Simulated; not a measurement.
## Two states of CoRhO$_{4}$

```
CELL_PARAMETERS angstrom
-2.31228 2.31228 3.13337
2.31228 -2.31228 3.13337
2.31228 2.31228 -3.13337
ATOMIC_POSITIONS crystal
Co 0.00000 0.00000 0.00000
Rh 0.25000 0.75000 0.50000
O 0.38900 0.35000 0.50300
O 0.65000 0.15300 0.03900
O 0.84700 0.88600 0.49700
O 0.11400 0.61100 0.96100
```

The numbers come from plane-wave PAW DFT: PBE, with U_eff = 4.65 eV on Co d, V = 0.84 eV between Co d and O p within 2.17 Å (all-electron-ortho-atomic projectors), 420 eV, 6×6×6 Γ-centred k points, gaussian occupations (width 0.1169 eV). Nothing was relaxed.

State A: Co1 down (collinear spin). State B: no moments (no spin polarisation).

**Question.** Compare the two self-consistent states.

**Answer.** State A is lower by 124.2 meV an atom at zero smearing; in free energy at this smearing B lies +122.3 meV an atom from A.

```json
{"state": "A", "free energy (meV/atom)": "0.0", "largest moment in a small sphere (μB)": "1.58", "net moment (μB/cell)": "1.72", "gap on mesh (eV)": "metal", "pressure (GPa)": "1.9", "largest force (eV/Å)": "1.56"}
{"state": "B", "free energy (meV/atom)": "122.3", "largest moment in a small sphere (μB)": "0.00", "net moment (μB/cell)": "0.00", "gap on mesh (eV)": "metal", "pressure (GPa)": "-2.1", "largest force (eV/Å)": "1.70"}
```

Origin: a known structure type with other elements, at an estimated volume, so it need not be a known compound. Caveats: another magnetic order, which this cell may not hold, can open a gap; the k mesh is coarse if the cell is a metal; atoms or cell far from equilibrium.

Of two timed runs behind this (inputs of 6 atoms), the shorter needed 61 s of wall time and the longer 97 s, on one thread (processor not recorded). The program was a development build.
